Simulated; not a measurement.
# HgI2: the cell at several levels of theory

The task here is to estimate one member of a computed series from the others.

Code: an electronic-structure code. PAW datasets, plane waves, zero pressure. All values are calculated for a non-magnetic cell, which may be hypothetical.

### The structure to begin with

In-plane lattice: a = 3.602 Å, b = 3.602 Å, γ = 120.0°; thickness between the outer nuclei 3.52 Å. Near Hg stand 6 I at 2.72 Å; near I stand 3 Hg at 2.72 Å.

As a file:

```
CELL_PARAMETERS angstrom
3.60190 0.00000 0.00000
-1.80095 3.11934 0.00000
0.00000 0.00000 18.00000
ATOMIC_POSITIONS crystal
Hg 0.33333 0.66667 0.50000
I 0.66667 0.33333 0.59769
I 0.66667 0.33333 0.40231
```
Two periodic directions, a and b.

Set-up of the first run:

File input.yaml:

```yaml
crystal:
  lattice:
    - [3.60190034, 0.0, 0.0]
    - [-1.80095017, 3.1193371963, 0.0]
    - [0.0, 0.0, 18.0]
  atoms:
    - { symbol: Hg, position: [0.3333333333, 0.6666666667, 0.5] }
    - { symbol: I, position: [0.6666666667, 0.3333333333, 0.5976893356] }
    - { symbol: I, position: [0.6666666667, 0.3333333333, 0.4023106644] }
  periodic: [true, true, false]
kpoints:
  mp_grid: { grid: [12, 12, 1] }
hamiltonian:
  xc: pbe
scf:
  occupations: { method: fermi_dirac, width: 0.02 }
relax:
  f_tol: 0.005
  cell: {}
```

Steps of the session up to this table: Relaxing with PBE; Relaxation with r2SCAN; Relaxation with PBEsol; Relaxing with LDA; Relaxing with HSE06.

One table of the session follows, with a row left open; its other results are not shown here.

| level | a (Å) | area (Å²/atom) |
| --- | --- | --- |
| PBE | 4.244 | 5.201 |
| r2SCAN | ? | ? |
| PBEsol | 4.133 | 4.932 |
| LDA | 4.075 | 4.794 |
| HSE06 | 4.196 | 5.083 |

**Question.** Estimate the row for r2SCAN.

The run gave: a (Å): 4.197; area (Å²/atom): 5.086. In the column «a (Å)» it lies between HSE06 (4.196) and PBE (4.244).

What this shows: The first relaxation changed the area by +38.9 % from the start. LDA gives the smallest cell and PBE the largest; they differ by 8.5 % in area, a mean of 4.2 % in length. The meshes differ: PBE 12×12×1, r2SCAN 6×6×1, PBEsol 6×6×1, LDA 6×6×1, HSE06 6×6×1.

Limits of these values: Warnings in the runs' records: band table not solved further, slab cell height set.

Wall times with 3 atoms in the input: LDA relaxation, 10 s; PBEsol relaxation, 15 s; r2SCAN relaxation, 39 s; PBE relaxation, 71 s; HSE06 relaxation, 2.2 min. They ran on one NVIDIA H100 GPU, with 2 threads of AMD EPYC 7R13 (Zen 3). Each time covers all that its run computed. The hosts were shared, and the program was a development build.
